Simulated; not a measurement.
**Pd, bcc: geometry optimisation**

All numbers below come from an electronic-structure code, DFT, PBE, plane waves (420 eV) with PAW, scalar-relativistic.

k-point mesh 14×14×14, Fermi-Dirac smearing 0.1 eV, no spin polarisation. Cell and atoms relax.

Starting structure:

```yaml
crystal:
  lattice:
    - [-1.54367, 1.54367, 1.54367]
    - [1.54367, -1.54367, 1.54367]
    - [1.54367, 1.54367, -1.54367]
  atoms:
    - { symbol: Pd, position: [0.00000, 0.00000, 0.00000] }
```

Question: What cell does the relaxation end in?

Answer: Im-3m with a = 3.140 Å; 15.48 Å³ per atom against 14.71 at the start (5.2 %).

Question: How much energy does the relaxation gain?

Answer: 21.6 meV per atom.

Time and hardware: the PBE relaxation behind this took 8.2 s (wall time) on one thread (processor not recorded). The program was a development build.
